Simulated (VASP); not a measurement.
Here is a VASP 6.6.1 calculation.

File INCAR:

```
PREC = Accurate ; ENCUT = 520
EDIFF = 1E-7 ; ISMEAR = 1
SIGMA = 0.15 ; LREAL = F
LASPH = T ; NELM = 100
ALGO = Fast ; ISIF = 2
LWAVE = F ; LCHARG = F
GGA = PE ; NBANDS = 68
```

The input KPOINTS:

```
regular mesh
0
Gamma
  2 4 1
```

POSCAR

```
PbF2
1.0
   -7.8302680000      0.0000000000      0.0000000000
    0.1054260000      4.0510550000      0.0000000000
    0.0000000000      0.0000000000    -16.7134040000
Pb F
4 8
Direct
    0.9343976340      0.8271573701      0.7358159954
    0.1086717343      0.3102157339      0.9466965557
    0.4093758658      0.2782401128      0.7381002099
    0.6004439750      0.7992453818      0.9426502824
    0.9264278043      0.7385463787      0.9559990293
    0.1373565810      0.3590180829      0.8253858998
    0.4004855847      0.2540972660      0.0067318423
    0.5583451819      0.8015329340      0.7397545706
    0.2095055275      0.7940301971      0.7161075625
    0.8982468362      0.3417796105      0.6928066838
    0.5991772882      0.2791507397      0.8830896447
    0.3541963689      0.7739598697      0.8884667061
```

Potentials or basis: VASP PAW PBE potentials, release 64 (Pb_d, F).

Launch:

```bash
$ cat potpaw_PBE.64/Pb_d/POTCAR potpaw_PBE.64/F/POTCAR > POTCAR
$ mpirun -np 1 vasp_std > vasp.out
```

Question: What does it give for the largest force?

Answer: 3.391 eV/Å.

Question: What does it give for the band gap on the k mesh?

Answer: 2.40 eV, indirect (least direct gap 2.54 eV).

Forces in eV/Å, atoms in the order of the input:
```
Pb   0.236  0.636 -2.163
Pb  -1.239 -0.777 -3.059
Pb   0.475  0.276 -1.175
Pb   0.460 -0.403 -2.418
F   -0.295  0.561  0.346
F    0.147 -0.342  2.672
F    0.258  0.107 -0.096
F   -0.922 -0.174  0.232
F   -0.456  0.264  0.904
F    0.461 -0.777  1.822
F   -0.453  0.647  2.179
F    1.329 -0.019  0.755
```

Caveat: spin-orbit coupling is left out, which as a rule narrows the gap of such compounds by several tenths of an eV.

Run time: the PBE single point behind this (12 atoms in its input) needed 4.3 min of wall time on one MPI rank of Intel Xeon Platinum 8559C (Emerald Rapids). The host was shared with other jobs.
